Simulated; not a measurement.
Crystal: BAs.

```
B As
1.0
     2.12755    0.00000    0.00000
     0.00000    3.17406    0.00000
     0.00000    0.00000    4.95098
B As
1 1
Direct
  0.00000 0.50000 0.00000
  0.50000 0.50000 0.50000
```

The cell was built by a generator and needn't be a form met in nature.

| Item | Value |
| --- | --- |
| Program | unnamed code |
| Task | relaxation of cell and atoms |
| Functional | HSE03 |
| Potentials or basis | built-in PAW |
| Cutoff | 420 eV (not typed: the program's choice for these potentials) |
| k mesh | 6 × 4 × 3 |
| Occupations | fermi-dirac, width 0.05 eV |
| Spin | no spin polarisation |

At the start: volume 16.72 Å³/atom.

Task: How do energy, volume and symmetry change on relaxing?

Result: It ends after 32 steps and the volume is 12.57 Å³/atom (-24.8 %); space group P4/mmm (No. 123, to 0.05 Å).

Step by step:
| step | energy change (eV) | largest force (eV/Å) | volume (Å³) |
| --- | --- | --- | --- |
| 1 | 0.0000 | 0.0000 | 33.43 |
| 2 | -0.4845 | 0.0000 | 32.78 |
| 3 | -0.8708 | 0.0000 | 31.91 |
| 4 | -1.1091 | 0.0000 | 30.17 |
| 5 | -1.2735 | 0.0000 | 27.79 |
| 6 | -1.4029 | 0.0000 | 25.62 |
| 7 | -1.5761 | 0.0000 | 24.61 |
| 8 | -1.8173 | 0.0000 | 23.09 |
| 9 | -1.8685 | 0.0000 | 21.89 |
| 10 | -1.9812 | 0.0000 | 23.56 |
| 11 | -2.0344 | 0.0000 | 25.69 |
| 12 | -2.0621 | 0.0000 | 24.69 |
| 13 | -2.0628 | 0.0000 | 24.62 |
| 14 | -2.0631 | 0.0000 | 24.65 |
| 15 | -2.0632 | 0.0000 | 24.64 |
| 16 | -2.0632 | 0.0000 | 24.64 |
| 17 | -2.1359 | 0.0000 | 24.64 |
| 18 | -2.1452 | 0.0000 | 25.01 |
| 19 | -2.1457 | 0.0000 | 25.09 |
| 20 | -2.1482 | 0.0000 | 25.17 |
| 21 | -2.2038 | 0.0000 | 25.50 |
| 22 | -2.3187 | 0.0000 | 25.70 |
| 23 | -2.3448 | 0.0000 | 25.00 |
| 24 | -2.3951 | 0.0000 | 25.30 |
| 25 | -2.3978 | 0.0000 | 25.66 |
| 26 | -2.4075 | 0.0000 | 25.38 |
| 27 | -2.4087 | 0.0000 | 25.16 |
| 28 | -2.4089 | 0.0000 | 25.12 |
| 29 | -2.4089 | 0.0000 | 25.12 |
| 30 | -2.4107 | 0.0000 | 25.12 |
| 31 | -2.4107 | 0.0000 | 25.13 |
| 32 | -2.4107 | 0.0000 | 25.13 |

Final structure:
```
B As
1.0
     3.08602    0.00000    0.00000
     0.00000    2.65103    0.00000
     0.00000    0.00000    3.07224
B As
1 1
Direct
  0.00000 0.50000 0.00000
  0.50000 0.50000 0.50000
```

Caveat: the k mesh is coarse (spacing up to 0.49 Å⁻¹), so the values aren't converged, least of all with exact exchange; the volume moved by over 15 %; the plane-wave basis is chosen anew once the cell has moved, so the energies of steps on either side of that aren't comparable; the PAW data sets come from PBE, with cores solved anew for the run's functional, which leaves a small shift of forces and pressure.

Cost: the HSE03 cell relaxation behind this (2 atoms in its input) took 3.8 min (wall time) on one NVIDIA H100 GPU, with 2 threads of AMD EPYC 7R13 (Zen 3). The host was shared, and the program was a development build.
